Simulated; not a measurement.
Theory: DFT PBE, scalar-relativistic, plane waves, PAW. Plane waves to 420 eV, a 12×12×4 mesh through Γ for the 4-atom cell and 0.02 eV Gaussian smearing; no spin polarisation.

Formation energies are uncorrected and count from the elements' standard states at the same level.

Problem. Find a candidate trigonal semiconductor that holds Ga and 2 more elements, with a gap near 0.6 eV, a formation energy near −0.41 eV/atom and a density near 4.34 g/cm³, in a cell of 4 atoms.

Solution. AlGaAs₂, space group P3m1 (No. 156). Al is surrounded by 4 As at 2.48–2.49 Å; Ga is surrounded by 4 As at 2.49 Å; As on its first site has 3 Al at 2.48 Å and 1 Ga at 2.49 Å; As on its second site is surrounded by 3 Ga at 2.49 Å and 1 Al at 2.49 Å.

```xyz
4
Lattice="4.0457 0.0000 0.0000 -2.0228 3.5037 0.0000 0.0000 0.0000 6.6596" Properties=species:S:1:pos:R:3 pbc="T T T"
Al    0.0000    0.0000    3.3219
Ga    2.0228    1.1679    0.0051
As    2.0228    1.1679    2.4997
As    0.0000    0.0000    5.8142
```

The volume per atom is 23.60 Å³. The density is 4.34 g/cm³ and the energy over the elements is −0.409 eV/atom. The gap on the 12×12×4 mesh of the 4-atom cell is 0.60 eV.

It was reached by relaxing an invented guess, and it needn't be the stable form of this composition. Other answers may fit too; this one was computed.

Kohn–Sham gaps at this level usually fall short of measured ones. The reference form of As is held partly by dispersion forces, which this level lacks. A structure relaxed within its symmetry needn't be a true minimum.

Wall times with 4 atoms in the input, where recorded: PBE single point, 4 s; PBE cell relaxation, 30 s. They ran on one thread of Intel Xeon Platinum 8488C (Sapphire Rapids). Launch command: `dft run input.yaml --threads 1 --pin off --max-ram 3072MiB --backend cpu --events-out ev --progress --plain --runs-dir out`. Each time covers all that its run computed. The hosts were shared, so the times are rough. The program was a development build.
